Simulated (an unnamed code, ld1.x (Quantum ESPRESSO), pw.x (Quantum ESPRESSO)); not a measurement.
Au: does the RRKJ potential hold in the solid?

```
Element                 : Au (Z = 79)
Generator               : ld1.x (Quantum ESPRESSO) 7.5
Type                    : norm-conserving RRKJ (Kleinman–Bylander form)
Functional              : PBEsol
Relativity              : scalar-relativistic
Frozen core             : [Xe] 4f14
Valence charge          : 11
Reference configuration : 5d10 6s1 6p0
Partial waves           : 6p (bound, empty): rc 3.30 bohr; 5d (bound): rc 1.65 bohr; 6s (bound): rc 2.15 bohr
Local potential         : the s channel
Core correction         : none
rho0                    : 0.02
```

Crystal test: fcc Au in pw.x 7.5, no spin, 14³ k-points, Fermi–Dirac smearing 0.01 Ry, cutoffs 85/340 Ry. The reference is all-electron LAPW (unnamed code) with the same functional, mesh and smearing; V0 and B0 come from Birch–Murnaghan fits to the pressures at five volumes. Errors are pseudo minus all-electron; Δ is the rms difference of the E(V) curves that follow from these fits, minima aligned, over ±6 % about the mean V0. Mesh and smearing are coarse, so the numbers serve the comparison and aren't converged zero-temperature values; the lattice is a test structure that the element need not adopt.

| V (Å³/atom) | P all-electron (GPa) | P pseudo (GPa) |
| --- | --- | --- |
| 16.240 | 9.36 | 16.03 |
| 16.668 | 3.84 | 9.84 |
| 17.095 | -0.81 | 4.59 |
| 17.522 | -4.72 | 0.16 |
| 17.950 | -8.01 | -3.59 |

All-electron: a0 = 4.083 Å (V0 = 17.02 Å³/atom), B0 = 175.2 GPa.

Pseudopotential: mean pressure error (GPa): +5.47; a0 (Å): 4.124; a0 error (%): +1.02; B0 error (%): -5.2; Δ (meV/atom): 19.7. The largest radius (3.30 bohr) exceeds half the bond length (2.73 bohr), so the spheres overlap, which is one possible source of error among others. This is a poor potential for the solid.

Task: At the middle volume, how do free energy and pressure move when the wave cutoff is lowered (ecutrho kept at four times it)?

Result:

```csv
cutoff (Ry),shift of F (meV/atom),shift of P (GPa)
38,+212.0,-18.06
51,+25.1,-0.08
68,+1.9,-0.11
```

Input at the middle volume:

```
&control
  calculation='scf', prefix='x', pseudo_dir='./', outdir='./tmp', tstress=.true., disk_io='low'
/
&system
  ibrav=0, nat=1, ntyp=1, ecutwfc=85, ecutrho=340, nbnd=13,
  occupations='smearing', smearing='fd', degauss=0.01
/
&electrons
  conv_thr=1e-09, mixing_beta=0.4, electron_maxstep=70
/
ATOMIC_SPECIES
Au 1.0 Au.UPF
CELL_PARAMETERS angstrom
  0.00000000 2.04462203 2.04462203
  2.04462203 0.00000000 2.04462203
  2.04462203 2.04462203 0.00000000
ATOMIC_POSITIONS crystal
Au 0.0000 0.0000 0.0000
K_POINTS automatic
14 14 14 0 0 0
```

```bash
pw.x < Au.scf.in > Au.scf.out
```

Lines of the output:

```
Message from routine setup:
     using ibrav=0 with symmetry is DISCOURAGED, use correct ibrav instead
     lattice parameter (alat)  =       5.4642  a.u.
     unit-cell volume          =     115.3628 (a.u.)^3
     number of electrons       =        11.00
     number of Kohn-Sham states=           13
     kinetic-energy cutoff     =      85.0000  Ry
     charge density cutoff     =     340.0000  Ry
     scf convergence threshold =      1.0E-09
     Exchange-correlation= PBESOL
     number of k points=   104  Fermi-Dirac smearing, width (Ry)=  0.0100
     iteration #  1     ecut=    85.00 Ry     beta= 0.40
     total energy              =     -66.72120850 Ry
     estimated scf accuracy    <       0.07232948 Ry
     iteration #  2     ecut=    85.00 Ry     beta= 0.40
     total energy              =     -66.73027514 Ry
     estimated scf accuracy    <       0.00199943 Ry
     iteration #  3     ecut=    85.00 Ry     beta= 0.40
     total energy              =     -66.73060663 Ry
     estimated scf accuracy    <       0.00011096 Ry
     iteration #  4     ecut=    85.00 Ry     beta= 0.40
     total energy              =     -66.73060821 Ry
     estimated scf accuracy    <       0.00000134 Ry
     iteration #  5     ecut=    85.00 Ry     beta= 0.40
     total energy              =     -66.73060829 Ry
     estimated scf accuracy    <          9.4E-09 Ry
     iteration #  6     ecut=    85.00 Ry     beta= 0.40
     total energy              =     -66.73060830 Ry
     estimated scf accuracy    <          2.7E-09 Ry
     iteration #  7     ecut=    85.00 Ry     beta= 0.40
     the Fermi energy is    15.7222 ev
!    total energy              =     -66.73060830 Ry
     estimated scf accuracy    <          5.4E-12 Ry
     smearing contrib. (-TS)   =      -0.00137923 Ry
     The total energy is F=E-TS. E is the sum of the following terms:
     one-electron contribution =       8.08891873 Ry
     hartree contribution      =       7.43188696 Ry
     xc contribution           =     -10.45907701 Ry
     ewald contribution        =     -71.79095774 Ry
     convergence has been achieved in   7 iterations
          total   stress  (Ry/bohr**3)                   (kbar)     P=       45.93
```

The run at the middle volume (104 k-points, 7 iterations) took about 28 s on one core of a shared host (Intel(R) Xeon(R) Platinum 8488C, 96 threads, 744 GiB, load 46).
